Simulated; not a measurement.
Orbital-resolved density of states of Ag$_{2}$O

```
CELL_PARAMETERS angstrom
0.00000 2.89250 2.89250
2.89250 0.00000 2.89250
2.89250 2.89250 0.00000
ATOMIC_POSITIONS crystal
O 0.00000 0.00000 0.00000
Ag 0.25000 0.25000 0.25000
Ag 0.75000 0.75000 0.75000
```

Atom numbers follow the list: O1, Ag2, Ag3.

The structure comes from a relaxation in the same program, started in the fluorite type, and has space group Fm-3m. Whether it is a known phase or the ground state wasn't checked.

Theory: DFT, PBE, all-electron LAPW, scalar-relativistic.

Numerical set-up: a Γ-centred 10×10×10 k mesh, Fermi–Dirac smearing of 0.05 eV, basis error target 1 meV/atom, no spin polarisation.

States per eV for one atom of each kind, in 0.4 eV bins named by their centres, from the Fermi level, projected on a minimal set of Löwdin-orthogonalised atomic shells; orbitals are real harmonics on the Cartesian axes, equal curves share a column, and empty bins are left out, as is all above 5.5 eV, near the top of the computed bands.

Ag2 4d:

```
# E all dz2=dx2-y2 dxz=dyz=dxy
-5.1 0.25 0.05 0.05
-4.7 0.80 0.14 0.17
-4.3 1.53 0.25 0.35
-3.9 2.06 0.57 0.31
-3.5 2.51 0.86 0.26
-3.1 2.51 0.76 0.33
-2.7 2.67 0.44 0.60
-2.3 4.89 0.46 1.32
-1.9 3.90 0.46 0.99
-1.5 0.92 0.33 0.09
-1.1 0.40 0.17 0.02
-0.7 1.26 0.35 0.18
-0.3 0.95 0.10 0.25
0.1 0.07 0.00 0.02
0.5 0.02 0.00 0.01
0.9 0.01 0.00 0.00
1.3 0.01 0.00 0.00
1.7 0.01 0.00 0.00
2.1 0.01 0.00 0.00
2.5 0.01 0.00 0.00
2.9 0.01 0.00 0.00
3.3 0.01 0.00 0.00
3.7 0.01 0.00 0.00
4.1 0.01 0.00 0.00
4.5 0.01 0.00 0.00
4.9 0.02 0.01 0.00
5.3 0.02 0.01 0.00
```

O1 2p:

```
# E all pz=px=py
-5.1 0.38 0.13
-4.7 1.23 0.41
-4.3 2.41 0.80
-3.9 1.59 0.53
-3.5 0.31 0.10
-3.1 0.43 0.14
-2.7 0.23 0.08
-2.3 0.36 0.12
-1.9 0.45 0.15
-1.5 0.25 0.08
-1.1 0.24 0.08
-0.7 1.92 0.64
-0.3 2.48 0.83
0.1 0.37 0.12
0.5 0.21 0.07
0.9 0.18 0.06
1.3 0.16 0.05
1.7 0.15 0.05
2.1 0.12 0.04
2.5 0.10 0.03
2.9 0.08 0.03
3.3 0.06 0.02
3.7 0.11 0.04
4.1 0.17 0.06
4.5 0.17 0.06
4.9 0.18 0.06
5.3 0.15 0.05
```

Ag2 5s:

```
# E all
-5.1 0.11
-4.7 0.27
-4.3 0.26
-3.9 0.08
-3.5 0.01
-3.1 0.03
-2.7 0.02
-2.3 0.09
-1.9 0.21
-1.5 0.05
-1.1 0.01
-0.7 0.07
-0.3 0.03
0.1 0.04
0.5 0.08
0.9 0.13
1.3 0.18
1.7 0.19
2.1 0.18
2.5 0.16
2.9 0.13
3.3 0.10
3.7 0.14
4.1 0.23
4.5 0.27
4.9 0.37
5.3 0.38
```

Timing: the run behind this (3 atoms in its input) took 23 s of wall time on one thread of Arm Neoverse V2. Launch command: `dft run input.yaml --threads 1 --pin off --max-ram 3072MiB --backend cpu --events-out ev --progress --plain --runs-dir out`. The host was shared, and the program was a development build.
